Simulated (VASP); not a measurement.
SiGe: single point with PBE+D3(BJ)

The system is SiGe, a slab with vacuum.

```
Si Ge
1.0
     3.92056    0.00000    0.00000
    -1.96028    3.39531    0.00000
     0.00000    0.00000   28.00000
Si Ge
1 1
Direct
  0.33333 0.66667 0.51050
  0.66667 0.33333 0.48950
```

The cell was built by a generator and needn't be a form met in nature.

```
Program                : VASP 6.6.1
Task                   : single point
Functional             : PBE
Dispersion             : D3(BJ)
Potentials or basis    : VASP PAW PBE potentials, release 64 (Si, Ge_d)
Cutoff                 : 520 eV
k mesh                 : 12 × 12 × 1
Occupations            : gaussian, width 0.1 eV
Spin                   : no spin polarisation
Dipole correction      : yes
Further INCAR settings : ALGO = Fast; EDIFF = 1e-06; NBANDS = 16
```

```
Largest force              : 0.007 eV/Å
Band gap on the k mesh     : 0.01 eV, direct
Dispersion energy per atom : -0.172 eV
```

Forces in eV/Å, atoms in the order of the input:
```
Si   0.000  0.000 -0.007
Ge   0.000  0.000  0.007
```

Levels at points of the mesh, in eV from the valence-band top:
```tsv
k point	band 5	band 6	band 7	band 8	band 9	band 10	band 11	band 12	band 13	band 14
(0.00, 0.00, 0.00)	-24.32	-11.29	-3.28	-0.79	-0.79	1.28	2.42	3.53	3.53	4.27
(0.50, 0.00, 0.00)	-24.31	-9.18	-7.22	-2.31	-1.09	0.67	1.46	5.54	6.41	6.87
```

Run time: 2.2 min on 1 thread of AMD EPYC 9R45 (Zen 5), with other jobs on the host, peak memory 0.46 GiB.

Expect the measured gap to be larger: semilocal functionals such as PBE lack the derivative discontinuity.
